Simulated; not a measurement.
A crystal relaxed with r2SCAN in a plane-wave code has space group P-4m2 (No. 115) and a = 4.181 Å, c = 5.884 Å.

| atom | site | x | y | z |
| --- | --- | --- | --- | --- |
| Xx | 1a | 0.0000 | 0.0000 | 0.0000 |
| S | 2g | 0.0000 | 0.5000 | 0.2466 |
| Hg | 1c | 0.5000 | 0.5000 | 0.5000 |

The r2SCAN gap is direct at Γ: 0.62 eV. HSE06 gives a direct gap of 1.20 eV at Γ. Meshes: r2SCAN 6×6×4, HSE06 4×4×4. r2SCAN's ε∞ is 7.5 along x and y, 7.3 along z.

**Question.** Which element is Xx?
A. Cd
B. Zn
C. Mg

**Answer.** A. Xx is Cd: an ordered 4-atom cell of CdHgS₂ on the zincblende lattice (P-4m2). Around Cd lie 4 S at 2.54 Å; around S lie 2 Cd at 2.54 Å and 2 Hg at 2.57 Å; around Hg lie 4 S at 2.57 Å.

Values at 0 K without nuclear motion; spin polarisation is off, and the phase may be a hypothetical one.

Spin-orbit coupling is left out; in compounds of Pb, Bi, Tl or Hg it can lower a gap by up to about 1 eV, split its edges or invert the bands.

The meshes of the hybrids are coarse, so their gaps aren't converged to the digits shown.

Run times: 7 timed runs behind this (inputs of 4 atoms) took 11 s to 3.6 min of wall time each (median 39 s), on 2 threads of Intel Xeon Platinum 8259CL (Skylake/Cascade Lake). The hosts were shared, so the times are rough. The program was a development build.
